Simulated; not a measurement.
# ZrSi (CrB type): bands and what follows from them

Aim: the bands of ZrSi (CrB type) near the Fermi level, with what follows from them: the Fermi surface and transport coefficients.

Method: DFT PBEsol, scalar-relativistic, plane waves, PAW.

3 further runs of the same task are left out: 3 set aside as unsound or not needed.

### 1 The structure to begin with

Symmetry: Cmcm, No. 63, orthorhombic system. Conventional cell: a = 3.753 Å, b = 9.924 Å, c = 3.756 Å, α = 90.00°, β = 90.00°, γ = 90.00°. Around Zr (site symmetry m2m) lie 7 Si at 2.73 to 2.91 Å. Around Si (site symmetry m2m) lie 2 Si at 2.45 Å and 7 Zr at 2.73 to 2.91 Å.

As a file:

```cif
data_structure
_symmetry_space_group_name_H-M 'Cmcm'
_symmetry_Int_Tables_number 63
_cell_length_a 3.7534
_cell_length_b 9.9243
_cell_length_c 3.7559
_cell_angle_alpha 90.000
_cell_angle_beta 90.000
_cell_angle_gamma 90.000
_cell_volume 139.90
loop_
_atom_site_label
_atom_site_type_symbol
_atom_site_symmetry_multiplicity
_atom_site_Wyckoff_symbol
_atom_site_fract_x
_atom_site_fract_y
_atom_site_fract_z
_atom_site_occupancy
Zr1 Zr 4 c 0.50000 0.64511 0.25000 1
Si1 Si 4 c 0.50000 0.92105 0.25000 1
```

Origin of the cell: volume kept, shape and atoms relaxed. An earlier run on this cell at PBEsol gave -2.08 GPa at 17.488 Å³/atom (10×10×10 mesh), metallic.

### 2 Bands on a fine mesh, Fermi surface

Contents of input.yaml:

```yaml
crystal:
  lattice:
    - [1.8766844785, -4.9621538832, 0.0]
    - [1.8766844785, 4.9621538832, 0.0]
    - [0.0, 0.0, 3.7558535523]
  atoms:
    - { symbol: Zr, position: [0.8548930723, 0.1451069277, 0.25] }
    - { symbol: Zr, position: [0.1451069277, 0.8548930723, 0.75] }
    - { symbol: Si, position: [0.5789480558, 0.4210519442, 0.25] }
    - { symbol: Si, position: [0.4210519442, 0.5789480558, 0.75] }
basis:
  ecutwfc: 420
  ecutrho_ratio: 4
kpoints:
  mp_grid: { grid: [10, 10, 10] }
hamiltonian:
  xc: pbesol
scf:
  occupations: { method: gaussian, width: 0.05 }
output:
  forces: true
  stress: true
  eigenvalues: true
  eigenstates:
    nscf_kmesh: { grid: [12, 12, 12] }
    de_dk: true
    e_range: [-2.5, 2.5]
  write_density: true
  write_potential: true
  elf: true
  volumetric_format: npy
```

Run with:

```sh
$ dft run input.yaml --threads 4 --pin off --max-ram 9216MiB --backend cpu --events-out ev --progress --plain --runs-dir out
```

The log of the run:

```text
Warning: RAYON_NUM_THREADS=4 ignored (pool sized by the plan → 4); use --threads N
Engine: dft, x86_64-unknown-linux-gnu
Pseudopotentials: kind: paw
Pseudopotential: Zr, paw, valence charge 12, recommended cutoff 420 eV (normal), Zr.paw
Pseudopotential: Si, paw, valence charge 4, recommended cutoff 420 eV (normal), Si.paw
Functional definition: PBEsol
  exchange = pbesol_x
  correlation = pbesol_c
Crystal: 4 atoms, lattice volume = 69.952 Å³
Basis set: ecut = 420 eV, 1363 PW (Γ), exchange–correlation on 72×72×54 points (8 copies of the dense FFT grid, shifted against one another)
Bands: 20, of which v1, the nominal top of the filled ones, is band 16 counted from 1 (15 counted from 0)
Symmetry: 8 space group operations
Space group: Cmcm (ITA 63), of the structure as read, at distance tolerance 4.1e-5 Å
k-points: 186 of 1000
Non-local potential: Zr, projectors of the file, l = 0: 3, l = 1: 2, l = 2: 2, l = 3: 2
Non-local potential: Si, projectors of the file, l = 0: 2, l = 1: 2, l = 2: 2
PAW form: soft (Blöchl's): semilocal exchange-correlation on the pseudo side does not see the compensation charge
PAW frozen core: Zr, regenerated for the run's functional, and the local potential with it (the file was generated under x = pbe(κ = 0.804, μ = 0.2195149727645171), c = pbe(β = 0.06672455060314922))
PAW frozen core: Si, regenerated for the run's functional, and the local potential with it (the file was generated under x = pbe(κ = 0.804, μ = 0.2195149727645171), c = pbe(β = 0.06672455060314922))
PAW one-centre angular grid: Zr, 590 points (default); XC on 64 Gauss nodes
PAW one-centre angular grid: Si, 110 points (default); XC on 64 Gauss nodes
Initial density: superposition of atomic densities (neutral atoms: chi_scale 0, normalization atom), corrected by the library's trained network
Initial wavefunctions: pseudopotential atomic-orbital guess
Functional: x = pbesol(κ = 0.804, μ = 0.12345679012345678), c = pbesol(β = 0.046)
SCF iter   1: F=—  HF=-9504.363286 eV  |F-HF|=—  |Δ(HF+E_count)|=         —  Δρ=3.77e-3  dr2=2.32e-2  ethr=1.77e-3  ⟨swp⟩=5.5  Hψ=18937  notcnv=0
preconditioner: auto → Kerker (q_TF=auto, 2.395 Å⁻¹)  [metal: Δε(μ)=0.016 eV  Ē_g=5.823 eV  σ=0.050 eV  W_gap=0.18  n_scr=12 (ndim 8)  ℏωp=17.8 eV  f_vac=0.000  D(μ)=1.28/eV (n_scr^D=8)]
SCF iter   2: F=—  HF=-9504.358985 eV  |F-HF|=—  |Δ(HF+E_count)|=   4.30e-3  Δρ=2.14e-3  dr2=6.99e-3  ethr=7.26e-5  ⟨swp⟩=1.2  Hψ=5249  notcnv=0
SCF iter   3: F=—  HF=-9504.357229 eV  |F-HF|=—  |Δ(HF+E_count)|=   1.76e-3  Δρ=3.32e-4  dr2=1.35e-4  ethr=2.18e-5  ⟨swp⟩=2.0  Hψ=5157  notcnv=0
SCF iter   4: F=—  HF=-9504.357190 eV  |F-HF|=—  |Δ(HF+E_count)|=   3.90e-5  Δρ=6.71e-5  dr2=2.56e-6  ethr=4.21e-7  ⟨swp⟩=2.0  Hψ=5307  notcnv=0
SCF iter   5: F=—  HF=-9504.357203 eV  |F-HF|=—  |Δ(HF+E_count)|=   1.27e-5  Δρ=1.45e-5  dr2=1.65e-7  ethr=7.99e-9  ⟨swp⟩=2.8  Hψ=6009  notcnv=0
SCF iter   6: F=—  HF=-9504.357203 eV  |F-HF|=—  |Δ(HF+E_count)|=   2.98e-8  Δρ=1.95e-6  dr2=2.09e-9  ethr=5.16e-10  ⟨swp⟩=2.3  Hψ=5062  notcnv=0
SCF iter   7: F=—  HF=-9504.357203 eV  |F-HF|=—  |Δ(HF+E_count)|=  1.44e-10  Δρ=3.87e-7  dr2=9.92e-11  ethr=6.52e-12  ⟨swp⟩=2.5  Hψ=6164  notcnv=0
SCF iter   8: F=-9504.357203 eV  HF=-9504.357203 eV  |F-HF|=0.00e0  |Δ(HF+E_count)|=  1.27e-11  Δρ=5.98e-8  dr2=3.26e-12  ethr=1.00e-12  ⟨swp⟩=5.2  Hψ=16565  notcnv=0
SCF 1 converged in 8 iterations: F = -9504.357203 eV  dr2 = 3.26e-12
NSCF: frozen V_eff on 301 k-points
SCF converged after 8 iterations
Free energy (F): -9504.357203 eV
Harris-Foulkes:  -9504.357203 eV  (|F-HF|=0.00e0)
Internal energy: -9504.355523 eV  (E = F + TS)
E sigma→0 (E₀):  -9504.356363 eV
Entropy (-TS):   -0.001680 eV (-0.420 meV/atom)
Fermi energy:    13.634291 eV
--- Per-component energies (eV) ---
  E_band       = -144.173096
  E_kinetic    = 753.658855
  E_local      = -1334.419128  (includes V_loc(G=0)·N_el)
  E_nonlocal   = 214.023680
  E_hartree    = 435.513622
  E_xc         = -434.927459
  E_vxc        = -480.475428  (∫ρ·V_xc dr)
  E_paw        = -6798.074809  (= ΣΔE_a)
  E_vpaw       = -167.988385  (= ΣTr[D̂ρ^β])
  E_aug_tail   = 0.000058  (compensation charges beyond the density's cutoff)
  E_ewald      = -2340.524905
  E_core_change = 0.394562  (= ΣΔE_core)
  E_smearing   = -0.001680  (= −TS)
  E_closure    = 0.000000  (closes the sum)
  Σ components = -9504.357203   (vs F -9504.357203, Δ=0.00e0)
--- Forces (eV/Å), atoms counted from 1 ---
  atom   1  Zr     0.00000000     0.00235782     0.00000000
  atom   2  Zr     0.00000000    -0.00235782     0.00000000
  atom   3  Si     0.00000000    -0.00371748     0.00000000
  atom   4  Si     0.00000000     0.00371748     0.00000000
  max |Σ_I F_I| component: 8.67e-19 eV/Å
--- Stress (GPa, compression-positive) ---
       -2.045222       0.000000       0.000000
        0.000000      -2.096274       0.000000
        0.000000       0.000000      -2.106015
  P = ⅓ Tr σ = -2.0825 GPa (-20.825 kbar)
--- Band table (eV; the first three rows and the last of 186) ---
  k-point 0: bands = ["-34.9803", "-34.9056", "-13.2802", "-13.1217", "-13.0946", "-12.9767", "-12.8947", "-12.8706", "2.2193", "6.6913", "10.2293", "11.0119", "11.0887", "11.2041", "12.8235", "14.0915", "14.1081", "14.7510", "15.1002", "15.6658"]
  k-point 1: bands = ["-34.9778", "-34.9067", "-13.2697", "-13.1311", "-13.0903", "-12.9782", "-12.9139", "-12.8781", "2.3339", "6.7388", "10.1143", "10.3144", "11.1463", "11.7995", "12.6633", "13.4777", "14.0406", "14.8473", "15.5437", "15.5507"]
  k-point 2: bands = ["-34.9707", "-34.9103", "-13.2401", "-13.1539", "-13.0784", "-12.9829", "-12.9647", "-12.9010", "2.6704", "6.7797", "9.2299", "10.5443", "11.0143", "12.1857", "12.2363", "12.6165", "14.0659", "15.1166", "15.5465", "15.9680"]
  k-point 185: bands = ["-34.9357", "-34.9357", "-13.3285", "-13.3285", "-13.0216", "-13.0216", "-12.8863", "-12.8863", "5.1281", "5.1281", "8.8309", "8.8309", "11.6796", "11.6796", "12.3651", "12.3651", "14.2381", "14.2381", "15.0930", "15.0930"]
--- Fermi surface from the table of eigenstates, both spin states counted (twice the sheets' area in a run without spin) ---
  How far the three rows differ hints at the mesh's error and does not bound it.
  reading                E - E_F (eV)   area (Å⁻²)  resistivity times mean free path along x, y, z (Ω·m²), under one mean free path over the surface
  by tetrahedra                0.0231       11.653  2.7676e-15  2.5187e-15  2.5964e-15
  by the states' slopes  not read: the table lacks a row of a band that the level cuts (widen output.eigenstates.e_range, raise output.eigenstates.top_band)
  on every second point        0.0667        7.446  4.9371e-15  3.4877e-15  4.1424e-15
```

It took 13 s on 4 threads of Intel Xeon Platinum 8259CL at 2.50GHz (Skylake/Cascade Lake), shared host; peak memory 0.65 GiB.

In short: volume 17.488 Å³/atom, pressure -2.08 GPa, metallic.

Bands that cross the Fermi level on the 12×12×12 mesh (edges cut at 2.5 eV from it):

| spin | band | lowest (eV) | highest (eV) |
| --- | --- | --- | --- |
| both | 16 | -2.03 | 0.65 |
| both | 17 | -0.38 | 2.49 |
| both | 18 | -0.36 | 2.49 |

Axes a, b and c in the maps are those of this run's conventional cell (a, b, c = 3.753, 9.924, 3.756 Å).

Density in a lattice plane of the grid's cell (edges 9.92 and 3.76 Å, at 0.000 of the third edge), which holds Zr and Si.

Ten even steps from '0' (0.06 e/Å³) to '9' (3.54 e/Å³):
```
000000000000100000049940
000000000000000010179981
000000000000100000049940
000110000001110000001100
004994000000100000000000
018997101000000000000000
004994000000100000000000
000110000001110000001100
```
Columns run along the first of these edges and rows up along the second, over one cell in 24 and 8 even steps from the bottom left corner. Atoms in the plane (fractional): Zr at (0.15, 0.25), Zr at (0.85, 0.75), Si at (0.42, 0.25), Si at (0.58, 0.75).

ELF in the same plane.

Ten even steps from '0' (0.13) to '9' (0.78):
```
121001355557842694189980
033223443235505384292192
121001355557842694189980
100331158988988985113300
108998149624875555310012
029129248350553234432233
108998149624875555310012
100330158988988985103300
```
Columns run along the first of these edges and rows up along the second, over one cell in 24 and 8 even steps from the bottom left corner. Atoms in the plane (fractional): Zr at (0.15, 0.25), Zr at (0.85, 0.75), Si at (0.42, 0.25), Si at (0.58, 0.75).

Both are smooth fields of the valence electrons: close to the nuclei they are not physical.

The highest ELF values outside the cores: 0.80 beside Si, off the lines to its neighbours, 1.0 Å from Si; 0.74 on the Si–Si line, 1.2 Å from Si; 0.46 between the atoms, 2.1 Å from Zr.

### 3 States of the whole zone by energy, transport at constant relaxation time

Edit input.yaml of step 2 so:

```diff
@@ -23,9 +23,2 @@
   eigenvalues: true
-  eigenstates:
-    nscf_kmesh: { grid: [12, 12, 12] }
-    de_dk: true
-    e_range: [-2.5, 2.5]
-  write_density: true
-  write_potential: true
-  elf: true
-  volumetric_format: npy
+  states_by_energy: { minimum_broadening: 0.05 }
```

Run with:

```sh
$ dft run input.yaml --threads 4 --pin off --max-ram 9216MiB --backend cpu --events-out ev --progress --plain --runs-dir out
```

The log of the run:

```text
Warning: RAYON_NUM_THREADS=4 ignored (pool sized by the plan → 4); use --threads N
[... 7 set-up lines as earlier in the session ...]
Crystal: 4 atoms, lattice volume = 69.952 Å³
Basis set: ecut = 420 eV, 1363 PW (Γ), exchange–correlation on 72×72×54 points (8 copies of the dense FFT grid, shifted against one another)
Bands: 20, of which v1, the nominal top of the filled ones, is band 16 counted from 1 (15 counted from 0)
[... 2 set-up lines as earlier in the session ...]
k-points: 186 of 1000
[... 10 set-up lines as earlier in the session ...]
SCF iter   1: F=—  HF=-9504.363286 eV  |F-HF|=—  |Δ(HF+E_count)|=         —  Δρ=3.77e-3  dr2=2.32e-2  ethr=1.77e-3  ⟨swp⟩=5.5  Hψ=18937  notcnv=0
preconditioner: auto → Kerker (q_TF=auto, 2.395 Å⁻¹)  [metal: Δε(μ)=0.016 eV  Ē_g=5.823 eV  σ=0.050 eV  W_gap=0.18  n_scr=12 (ndim 8)  ℏωp=17.8 eV  f_vac=0.000  D(μ)=1.28/eV (n_scr^D=8)]
SCF iter   2: F=—  HF=-9504.358985 eV  |F-HF|=—  |Δ(HF+E_count)|=   4.30e-3  Δρ=2.14e-3  dr2=6.99e-3  ethr=7.26e-5  ⟨swp⟩=1.2  Hψ=5249  notcnv=0
SCF iter   3: F=—  HF=-9504.357229 eV  |F-HF|=—  |Δ(HF+E_count)|=   1.76e-3  Δρ=3.32e-4  dr2=1.35e-4  ethr=2.18e-5  ⟨swp⟩=2.0  Hψ=5157  notcnv=0
SCF iter   4: F=—  HF=-9504.357190 eV  |F-HF|=—  |Δ(HF+E_count)|=   3.90e-5  Δρ=6.71e-5  dr2=2.56e-6  ethr=4.21e-7  ⟨swp⟩=2.0  Hψ=5307  notcnv=0
SCF iter   5: F=—  HF=-9504.357203 eV  |F-HF|=—  |Δ(HF+E_count)|=   1.27e-5  Δρ=1.45e-5  dr2=1.65e-7  ethr=7.99e-9  ⟨swp⟩=2.8  Hψ=6009  notcnv=0
SCF iter   6: F=-9504.357203 eV  HF=-9504.357203 eV  |F-HF|=2.51e-10  |Δ(HF+E_count)|=   2.97e-8  Δρ=1.97e-6  dr2=2.12e-9  ethr=3.13e-10  ⟨swp⟩=5.1  Hψ=15078  notcnv=0
SCF 1 converged in 6 iterations: F = -9504.357203 eV  dr2 = 2.12e-9
NSCF: frozen V_eff on 8 k-points
SCF converged after 6 iterations
Free energy (F): -9504.357203 eV
Harris-Foulkes:  -9504.357203 eV  (|F-HF|=2.51e-10)
Internal energy: -9504.355523 eV  (E = F + TS)
E sigma→0 (E₀):  -9504.356363 eV
Entropy (-TS):   -0.001680 eV (-0.420 meV/atom)
Fermi energy:    13.634291 eV
--- Per-component energies (eV) ---
  E_band       = -144.173099
  E_kinetic    = 753.658860
  E_local      = -1334.419134  (includes V_loc(G=0)·N_el)
  E_nonlocal   = 214.023705
  E_hartree    = 435.513607
  E_xc         = -434.927461
  E_vxc        = -480.475429  (∫ρ·V_xc dr)
  E_paw        = -6798.074814  (= ΣΔE_a)
  E_vpaw       = -167.988418  (= ΣTr[D̂ρ^β])
  E_aug_tail   = 0.000058  (compensation charges beyond the density's cutoff)
  E_ewald      = -2340.524905
  E_core_change = 0.394562  (= ΣΔE_core)
  E_smearing   = -0.001680  (= −TS)
  E_closure    = -0.000000  (closes the sum)
  Σ components = -9504.357203   (vs F -9504.357203, Δ=0.00e0)
--- Forces (eV/Å), atoms counted from 1 ---
  atom   1  Zr     0.00000000     0.00237899     0.00000000
  atom   2  Zr     0.00000000    -0.00237899     0.00000000
  atom   3  Si     0.00000000    -0.00371797     0.00000000
  atom   4  Si     0.00000000     0.00371797     0.00000000
  max |Σ_I F_I| component: 4.34e-19 eV/Å
--- Stress (GPa, compression-positive) ---
       -2.045234       0.000000       0.000000
        0.000000      -2.096241       0.000000
        0.000000       0.000000      -2.106023
  P = ⅓ Tr σ = -2.0825 GPa (-20.825 kbar)
--- Band table (eV; the first three rows and the last of 186) ---
  k-point 0: bands = ["-34.9803", "-34.9056", "-13.2802", "-13.1217", "-13.0946", "-12.9767", "-12.8947", "-12.8706", "2.2193", "6.6913", "10.2293", "11.0119", "11.0887", "11.2041", "12.8235", "14.0915", "14.1081", "14.7510", "15.1002", "15.6658"]
  k-point 1: bands = ["-34.9778", "-34.9067", "-13.2697", "-13.1311", "-13.0904", "-12.9782", "-12.9139", "-12.8781", "2.3339", "6.7388", "10.1143", "10.3144", "11.1463", "11.7995", "12.6633", "13.4777", "14.0406", "14.8473", "15.5437", "15.5507"]
  k-point 2: bands = ["-34.9707", "-34.9103", "-13.2401", "-13.1539", "-13.0784", "-12.9829", "-12.9647", "-12.9010", "2.6704", "6.7797", "9.2299", "10.5443", "11.0143", "12.1857", "12.2363", "12.6165", "14.0659", "15.1166", "15.5465", "15.9680"]
  k-point 185: bands = ["-34.9357", "-34.9357", "-13.3285", "-13.3285", "-13.0216", "-13.0216", "-12.8863", "-12.8863", "5.1281", "5.1281", "8.8309", "8.8309", "11.6796", "11.6796", "12.3651", "12.3651", "14.2381", "14.2381", "15.0930", "15.0930"]
```

Wall time 2 min (4 threads of Intel Xeon Platinum 8259CL at 2.50GHz (Skylake/Cascade Lake), shared host); peak memory 1 GiB.

Result: volume 17.488 Å³/atom, pressure -2.08 GPa, no gap.

A script then sums the file of states by energy over Fermi windows, for rigid-band transport at a constant relaxation time τ. Negative carriers are holes, and the chemical potential counts from the run's Fermi level:

| T (K) | electrons added (10¹⁹ cm⁻³) | chemical potential (eV) | σ/τ xx (10²⁰/Ω m s) | Seebeck xx (μV/K) | Seebeck zz (μV/K) | Lorenz xx (10⁻⁸ V²/K²) |
| --- | --- | --- | --- | --- | --- | --- |
| 600 | 0 | -0.014 | 2.3 | -16 | -19 | 2.53 |
| 600 | 1 | -0.013 | 2.3 | -16 | -19 | 2.53 |
| 600 | -1 | -0.015 | 2.3 | -16 | -19 | 2.53 |
| 600 | 10 | -0.007 | 2.32 | -17 | -19 | 2.53 |
| 600 | -10 | -0.021 | 2.28 | -16 | -19 | 2.53 |
| 600 | 100 | 0.051 | 2.49 | -18 | -19 | 2.50 |
| 600 | -100 | -0.084 | 2.14 | -14 | -16 | 2.54 |
| 900 | 0 | -0.019 | 2.33 | -24 | -24 | 2.58 |
| 900 | 1 | -0.019 | 2.33 | -24 | -25 | 2.58 |
| 900 | -1 | -0.020 | 2.33 | -24 | -24 | 2.58 |
| 900 | 10 | -0.013 | 2.35 | -24 | -25 | 2.58 |
| 900 | -10 | -0.026 | 2.31 | -23 | -24 | 2.58 |
| 900 | 100 | 0.044 | 2.5 | -25 | -26 | 2.53 |
| 900 | -100 | -0.086 | 2.18 | -21 | -20 | 2.61 |

### 4 Outcome

| quantity | value |
| --- | --- |
| Fermi-surface area, spins summed | 11.65 Å⁻² |
| resistivity × mean free path, xx and zz | 2.77, 2.60 × 10⁻¹⁵ Ω m² |
| largest S²σ/τ along x | at 900 K with 100 × 10¹⁹ cm⁻³ electrons, S = -25 μV/K |

In words: On the fine mesh the Fermi surface has sheets from 3 bands. The area isn't converged in the mesh. Among the cases computed, S²σ/τ along x is largest at 900 K for electron doping of 100 × 10¹⁹ cm⁻³. That is the edge of the range tried, not a located peak.
